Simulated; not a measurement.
## Notes on ZrGa$_{3}$

```yaml
crystal:
  lattice:
    - [0.00000, 3.79369, 0.00000]
    - [3.79369, 0.00000, 0.00000]
    - [1.89684, 1.89684, -4.39155]
  atoms:
    - { symbol: Zr, position: [0.00000, 0.00000, 0.00000] }
    - { symbol: Ga, position: [0.50000, 0.50000, 0.00000] }
    - { symbol: Ga, position: [0.25000, 0.75000, 0.50000] }
    - { symbol: Ga, position: [0.75000, 0.25000, 0.50000] }
```

Method: PBE, no spin polarisation; PAW, plane waves to 420 eV, 10×10×10 Γ-centred mesh, fermi-dirac occupations (width 0.1 eV), atoms fixed.

- At the Fermi level: It is a metal, with about 1.1 states/eV a cell as the mean within 0.25 eV of the Fermi level, mostly Zr d (58 %) and Ga p (35 %).
- Contacts: Zr–Ga at 2.68 Å: least valence density 0.30 e/Å³ and ELF 0.27 there. Ga–Ga at 2.68 Å: least valence density 0.27 e/Å³ and ELF 0.46 there. These are pseudo-fields; inside the PAW spheres they differ from the all-electron ones.
- Charges: Bader charges in e: Zr +1.10, Ga -0.41 to -0.34. In the mean Zr gives up most and Ga takes most.
- Formation energy: -0.41 eV an atom against the elements' usual phases (free molecules for gases, crystals otherwise, with no correction for O₂ or N₂), so it is bound against them; other compounds may still compete. Relaxing would lower it.
- Stress: The pressure is 13.5 GPa (compression positive), so with the atoms held at these fractions the cell would first expand.

Origin: a known structure type with other elements, at an estimated volume, so it need not be a known compound.

The run behind this (4 atoms in its input) took 36 s of wall time on one thread (processor not recorded). The program was a development build.
